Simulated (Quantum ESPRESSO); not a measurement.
## SiC (P6_3mc): a volume series of phonon spectra

Which modes of SiC drive its thermal expansion?

Program: Quantum ESPRESSO 7.5. Level of theory: DFT PBE, scalar-relativistic, plane waves, GBRV ultrasoft pseudopotentials. Results are calculated unless marked as measured.

## Step 1: The starting structure

Symmetry: P6_3mc, No. 186, hexagonal system. The conventional cell has a = 3.076 Å, b = 3.076 Å, c = 5.048 Å, α = 90.00°, β = 90.00°, γ = 120.00°. Nearest to Si lie 4 C at 1.87 to 1.94 Å. Nearest to C lie 4 Si at 1.87 to 1.94 Å. Farther neighbours are not listed.

As a file:

```cif
data_structure
_symmetry_space_group_name_H-M 'P6_3mc'
_symmetry_Int_Tables_number 186
_cell_length_a 3.0760
_cell_length_b 3.0760
_cell_length_c 5.0480
_cell_angle_alpha 90.000
_cell_angle_beta 90.000
_cell_angle_gamma 120.000
_cell_volume 41.36
loop_
_atom_site_label
_atom_site_type_symbol
_atom_site_symmetry_multiplicity
_atom_site_Wyckoff_symbol
_atom_site_fract_x
_atom_site_fract_y
_atom_site_fract_z
_atom_site_occupancy
Si1 Si 2 b 0.33333 0.66667 0.00000 1
C1 C 2 b 0.33333 0.66667 0.38500 1
```

## Step 2: A first coarse run

Before spending time, one coarse run tells the gap and the pressure of the starting cell.

File probe.in:

```
&CONTROL
  calculation = 'scf'
  prefix      = 'x'
  outdir      = './tmp'
  pseudo_dir  = './pseudo'
  tprnfor     = .true.
  tstress     = .true.
  verbosity   = 'high'
/
&SYSTEM
  ibrav       = 0
  nat         = 4
  ntyp        = 2
  ecutwfc     = 45.0
  ecutrho     = 270.0
  occupations = 'smearing'
  smearing    = 'gaussian'
  degauss     = 0.01
/
&ELECTRONS
  conv_thr         = 1.0d-07
  mixing_beta      = 0.7
  electron_maxstep = 100
/
ATOMIC_SPECIES
 Si     28.0850  Si.upf
 C      12.0110  C.upf
CELL_PARAMETERS angstrom
     3.076000000    0.000000000    0.000000000
    -1.538000000    2.663894142    0.000000000
     0.000000000    0.000000000    5.048000000
ATOMIC_POSITIONS crystal
 Si     0.333333333   0.666666667   0.000000000
 Si     0.666666667   0.333333333   0.500000000
 C      0.333333333   0.666666667   0.385000000
 C      0.666666667   0.333333333   0.885000000
K_POINTS automatic
 6 6 4 0 0 0
```

Launch:

```
> OMP_NUM_THREADS=1 mpirun -n 8 pw.x -nk 8 -in probe.in > probe.out
```

The log of the run:

```text
Program PWSCF v.7.5

     This program is part of the open-source Quantum ESPRESSO suite
     for quantum simulation of materials; please cite
         "P. Giannozzi et al., J. Phys.:Condens. Matter 21 395502 (2009);
         "P. Giannozzi et al., J. Phys.:Condens. Matter 29 465901 (2017);
         "P. Giannozzi et al., J. Chem. Phys. 152 154105 (2020);
     in publications or presentations arising from this work. More details at

     Message from routine setup:
     using ibrav=0 with symmetry is DISCOURAGED, use correct ibrav instead

     G-vector sticks info
     --------------------
     sticks:   dense  smooth     PW     G-vecs:    dense   smooth      PW
     Sum         637     421    127                20857    11417    1973

     Using Slab Decomposition

     bravais-lattice index     =            0
     lattice parameter (alat)  =       5.8128  a.u.
     unit-cell volume          =     279.1382 (a.u.)^3
     number of atoms/cell      =            4
     number of atomic types    =            2
     number of electrons       =        16.00
     number of Kohn-Sham states=           12
     kinetic-energy cutoff     =      45.0000  Ry
     charge density cutoff     =     270.0000  Ry
     scf convergence threshold =      1.0E-07
     mixing beta               =       0.7000
     number of iterations used =            8  plain     mixing
     Exchange-correlation= SLA  PW   PBE  PBE
                           (   1   4   3   4   0   0   0)

     celldm(1)=   5.812798  celldm(2)=   0.000000  celldm(3)=   0.000000
     celldm(4)=   0.000000  celldm(5)=   0.000000  celldm(6)=   0.000000

     crystal axes: (cart. coord. in units of alat)
               a(1) = (   1.000000   0.000000   0.000000 )
               a(2) = (  -0.500000   0.866025   0.000000 )
               a(3) = (   0.000000   0.000000   1.641092 )

     reciprocal axes: (cart. coord. in units 2 pi/alat)
               b(1) = (  1.000000  0.577350 -0.000000 )
               b(2) = (  0.000000  1.154701  0.000000 )
               b(3) = (  0.000000 -0.000000  0.609350 )

     PseudoPot. # 1 for Si read from file:
     ./pseudo/Si.upf
     Pseudo is Ultrasoft + core correction, Zval =  4.0
     Using radial grid of  899 points,  6 beta functions with:
                l(1) =   0
                l(2) =   0
                l(3) =   1
                l(4) =   1
                l(5) =   2
                l(6) =   2
     Q(r) pseudized with  8 coefficients,  rinner =    0.900   0.900   0.900
                                                       0.900   0.900

     PseudoPot. # 2 for C  read from file:
     ./pseudo/C.upf
     Pseudo is Ultrasoft + core correction, Zval =  4.0
     Using radial grid of  721 points,  4 beta functions with:
                l(1) =   0
                l(2) =   0
                l(3) =   1
                l(4) =   1
     Q(r) pseudized with  8 coefficients,  rinner =    1.100   1.100   1.100

     atomic species   valence    mass     pseudopotential
     Si                4.00    28.08500     Si( 1.00)
     C                 4.00    12.01100     C ( 1.00)

     12 Sym. Ops. (no inversion) found ( 6 have fractional translation)

                                    s                        frac. trans.

      isym =  1     identity

 cryst.   s( 1) = (     1          0          0      )
                  (     0          1          0      )
                  (     0          0          1      )

 cart.    s( 1) = (  1.0000000  0.0000000  0.0000000 )
                  (  0.0000000  1.0000000  0.0000000 )
                  (  0.0000000  0.0000000  1.0000000 )

      isym =  2     180 deg rotation - cart. axis [0,0,1]

 cryst.   s( 2) = (    -1          0          0      )    f =(  0.0000000 )
                  (     0         -1          0      )       (  0.0000000 )
                  (     0          0          1      )       ( -0.5000000 )

 cart.    s( 2) = ( -1.0000000  0.0000000  0.0000000 )    f =(  0.0000000 )
                  (  0.0000000 -1.0000000  0.0000000 )       (  0.0000000 )
                  (  0.0000000  0.0000000  1.0000000 )       ( -0.8205462 )

      isym =  3      60 deg rotation - cryst. axis [0,0,1]

 cryst.   s( 3) = (     1          1          0      )    f =(  0.0000000 )
                  (    -1          0          0      )       (  0.0000000 )
                  (     0          0          1      )       ( -0.5000000 )

 cart.    s( 3) = (  0.5000000 -0.8660254  0.0000000 )    f =(  0.0000000 )
                  (  0.8660254  0.5000000  0.0000000 )       (  0.0000000 )
                  (  0.0000000  0.0000000  1.0000000 )       ( -0.8205462 )

      isym =  4      60 deg rotation - cryst. axis [0,0,-1]

 cryst.   s( 4) = (     0         -1          0      )    f =(  0.0000000 )
                  (     1          1          0      )       ( -0.0000000 )
                  (     0          0          1      )       ( -0.5000000 )

 cart.    s( 4) = (  0.5000000  0.8660254  0.0000000 )    f =(  0.0000000 )
                  ( -0.8660254  0.5000000  0.0000000 )       ( -0.0000000 )
                  (  0.0000000  0.0000000  1.0000000 )       ( -0.8205462 )

      isym =  5     120 deg rotation - cryst. axis [0,0,1]

 cryst.   s( 5) = (     0          1          0      )
                  (    -1         -1          0      )
                  (     0          0          1      )

 cart.    s( 5) = ( -0.5000000 -0.8660254  0.0000000 )
                  (  0.8660254 -0.5000000  0.0000000 )
                  (  0.0000000  0.0000000  1.0000000 )

      isym =  6     120 deg rotation - cryst. axis [0,0,-1]

 cryst.   s( 6) = (    -1         -1          0      )
                  (     1          0          0      )
                  (     0          0          1      )

 cart.    s( 6) = ( -0.5000000  0.8660254  0.0000000 )
                  ( -0.8660254 -0.5000000  0.0000000 )
                  (  0.0000000  0.0000000  1.0000000 )

      isym =  7     inv. 180 deg rotation - cart. axis [0,1,0]

 cryst.   s( 7) = (     1          0          0      )    f =(  0.0000000 )
                  (    -1         -1          0      )       (  0.0000000 )
                  (     0          0          1      )       ( -0.5000000 )

 cart.    s( 7) = (  1.0000000  0.0000000  0.0000000 )    f =(  0.0000000 )
                  (  0.0000000 -1.0000000  0.0000000 )       (  0.0000000 )
                  (  0.0000000  0.0000000  1.0000000 )       ( -0.8205462 )

      isym =  8     inv. 180 deg rotation - cart. axis [1,0,0]

 cryst.   s( 8) = (    -1          0          0      )
[...]
occupation numbers
[...]
k = 0.0000-0.5774 0.0000 (  1432 PWs)   bands (ev):

[...]
occupation numbers
[...]
k = 0.0000-0.5774 0.1523 (  1416 PWs)   bands (ev):

[...]
occupation numbers
[...]
k = 0.0000-0.5774-0.3047 (  1424 PWs)   bands (ev):

[...]
occupation numbers
[...]
k = 0.1667 0.2887 0.0000 (  1428 PWs)   bands (ev):

[...]
occupation numbers
[...]
k = 0.1667 0.2887 0.1523 (  1412 PWs)   bands (ev):

[...]
occupation numbers
[...]
k = 0.1667 0.2887-0.3047 (  1424 PWs)   bands (ev):

[...]
occupation numbers
[...]
k = 0.1667 0.4811 0.0000 (  1427 PWs)   bands (ev):

[...]
occupation numbers
[...]
k = 0.1667 0.4811 0.1523 (  1427 PWs)   bands (ev):

[...]
occupation numbers
[...]
k = 0.1667 0.4811-0.3047 (  1422 PWs)   bands (ev):

    -1.9203  -1.9203   2.0888   2.0888   5.4584   5.4584   7.6727   7.6727
    14.0553  14.0553  16.0921  16.0921

     occupation numbers
     1.0000   1.0000   1.0000   1.0000   1.0000   1.0000   1.0000   1.0000
     0.0000   0.0000   0.0000   0.0000

          k = 0.3333 0.5774 0.0000 (  1428 PWs)   bands (ev):

    -1.4396  -1.4396   2.8305   3.2641   3.2641   5.6469   5.7276   5.7276
    12.0933  17.7411  18.4068  18.4068

     occupation numbers
     1.0000   1.0000   1.0000   1.0000   1.0000   1.0000   1.0000   1.0000
     0.0000   0.0000   0.0000   0.0000

          k = 0.3333 0.5774 0.1523 (  1416 PWs)   bands (ev):

    -1.3030  -1.3030   2.4306   2.4306   3.1110   5.0037   6.9218   6.9218
    13.2784  16.1061  16.1061  17.4435

     occupation numbers
     1.0000   1.0000   1.0000   1.0000   1.0000   1.0000   1.0000   1.0000
     0.0000   0.0000   0.0000   0.0000

          k = 0.3333 0.5774-0.3047 (  1428 PWs)   bands (ev):

    -1.1384  -1.1384   1.8275   1.8275   3.9078   3.9078   8.0127   8.0127
    14.5860  14.5860  15.7362  15.7362

     occupation numbers
     1.0000   1.0000   1.0000   1.0000   1.0000   1.0000   1.0000   1.0000
     0.0000   0.0000   0.0000   0.0000

     the Fermi energy is    11.3044 ev

!    total energy              =     -42.23025929 Ry
     estimated scf accuracy    <          3.3E-09 Ry
     smearing contrib. (-TS)   =      -0.00000000 Ry
     internal energy E=F+TS    =     -42.23025929 Ry

     The total energy is F=E-TS. E is the sum of the following terms:
     one-electron contribution =      11.05814884 Ry
     hartree contribution      =       4.75215491 Ry
     xc contribution           =     -16.25137383 Ry
     ewald contribution        =     -41.78918921 Ry

     convergence has been achieved in   7 iterations

     Forces acting on atoms (cartesian axes, Ry/au):

     atom    1 type  1   force =     0.00000000    0.00000000    0.02901513
     atom    2 type  1   force =     0.00000000    0.00000000    0.02901513
     atom    3 type  2   force =     0.00000000    0.00000000   -0.02901513
     atom    4 type  2   force =     0.00000000    0.00000000   -0.02901513
     The non-local contrib.  to forces
     atom    1 type  1   force =     0.00000000   -0.00000000    0.03703090
     atom    2 type  1   force =    -0.00000000    0.00000000    0.03703090
     atom    3 type  2   force =    -0.00000000   -0.00000000   -0.01403924
     atom    4 type  2   force =     0.00000000    0.00000000   -0.01403924
     The ionic contribution  to forces
     atom    1 type  1   force =     0.00000001   -0.00000000    0.14702098
     atom    2 type  1   force =    -0.00000001    0.00000000    0.14702098
     atom    3 type  2   force =     0.00000001   -0.00000000   -0.14702098
     atom    4 type  2   force =    -0.00000001    0.00000000   -0.14702098
     The local contribution  to forces
     atom    1 type  1   force =    -0.00000000    0.00000000   -0.15171134
     atom    2 type  1   force =     0.00000000   -0.00000000   -0.15171135
     atom    3 type  2   force =     0.00000001   -0.00000001    0.13167000
     atom    4 type  2   force =    -0.00000003    0.00000002    0.13167000
     The core correction contribution to forces
[...]
The Hubbard contrib.    to forces
     atom    1 type  1   force =     0.00000000    0.00000000    0.00000000
     atom    2 type  1   force =     0.00000000    0.00000000    0.00000000
     atom    3 type  2   force =     0.00000000    0.00000000    0.00000000
     atom    4 type  2   force =     0.00000000    0.00000000    0.00000000
     The SCF correction term to forces
     atom    1 type  1   force =    -0.00000000    0.00000000   -0.00000095
     atom    2 type  1   force =     0.00000000   -0.00000000   -0.00000095
     atom    3 type  2   force =     0.00000000   -0.00000000   -0.00001029
     atom    4 type  2   force =    -0.00000000    0.00000000   -0.00001029

     Total force =     0.058030     Total SCF correction =     0.000015

     Computing stress (Cartesian axis) and pressure

          total   stress  (Ry/bohr**3)                   (kbar)     P=       34.48
   0.00034784  -0.00000000  -0.00000000           51.17       -0.00       -0.00
   0.00000000   0.00034784  -0.00000000            0.00       51.17       -0.00
   0.00000000   0.00000000   0.00000745            0.00        0.00        1.10

     kinetic stress (kbar)   6954.18     -0.00      0.00
                               -0.00   6954.18      0.00
                                0.00      0.00   7027.55

     local   stress (kbar)  -1156.04     -0.00      0.00
                               -0.00  -1156.04     -0.00
                                0.00     -0.00   -709.97

     nonloc. stress (kbar)   2797.40      0.00      0.00
                                0.00   2797.40     -0.00
                                0.00     -0.00   2709.60

     hartree stress (kbar)    823.29     -0.00     -0.00
                               -0.00    823.29     -0.00
                               -0.00     -0.00    857.79

     exc-cor stress (kbar)   -124.20      0.00     -0.00
                                0.00   -124.20      0.00
                               -0.00      0.00   -126.66

     corecor stress (kbar)  -2077.35     -0.00      0.00
                               -0.00  -2077.35     -0.00
                                0.00     -0.00  -2066.63

     ewald   stress (kbar)  -7166.11      0.00      0.00
                                0.00  -7166.11      0.00
                                0.00      0.00  -7690.57

     hubbard stress (kbar)      0.00      0.00      0.00
                                0.00      0.00      0.00
                                0.00      0.00      0.00

     DFT-D   stress (kbar)      0.00      0.00      0.00
[...]
XDM     stress (kbar)      0.00      0.00      0.00
[...]
dft-nl  stress (kbar)      0.00      0.00      0.00
                                0.00      0.00      0.00
                                0.00      0.00      0.00

     TS-vdW  stress (kbar)      0.00      0.00      0.00
                                0.00      0.00      0.00
                                0.00      0.00      0.00

     MDB     stress (kbar)      0.00      0.00      0.00
                                0.00      0.00      0.00
                                0.00      0.00      0.00

     3D-RISM stress (kbar)      0.00      0.00      0.00
                                0.00      0.00      0.00
                                0.00      0.00      0.00

     Writing all to output data dir ./tmp/x.save/ :
     XML data file, charge density, pseudopotentials, collected wavefunctions

   JOB DONE.
```

The job ended after 2 s (8 MPI ranks of Arm Neoverse V2, shared host; 15 s of CPU time).

A gap read on the k-mesh alone can miss the band edges.

Numbers from this step:

| Quantity | Value |
| --- | --- |
| volume per atom | 10.34 Å³ |
| pressure | 3.448 GPa |
| gap on the k-mesh | 2.329 eV |

Force by atom:

| atom | x (eV/Å) | y (eV/Å) | z (eV/Å) | size |
| --- | --- | --- | --- | --- |
| Si1 | 0.000 | 0.000 | 0.746 | 0.746 |
| Si2 | 0.000 | 0.000 | 0.746 | 0.746 |
| C3 | 0.000 | 0.000 | -0.746 | 0.746 |
| C4 | 0.000 | 0.000 | -0.746 | 0.746 |

The start is under 3.4 GPa at this level and looks like an insulator or semiconductor on this mesh.

[end of part 1 of 10]

[Logs are printed without paths, hosts, clocks, repeated set-up lines and the standing remarks that a program may print on its own settings, such as how far it seeks lower states.]

[Hosts, paths, dates, database ids (printed as entryN), source tags and the programs' standing remarks are cut or masked in the printed files.]

[A step with changed settings may run another functional than the one named; its input shows which.]

[Of the runs on displaced cells, only some may be shown.]
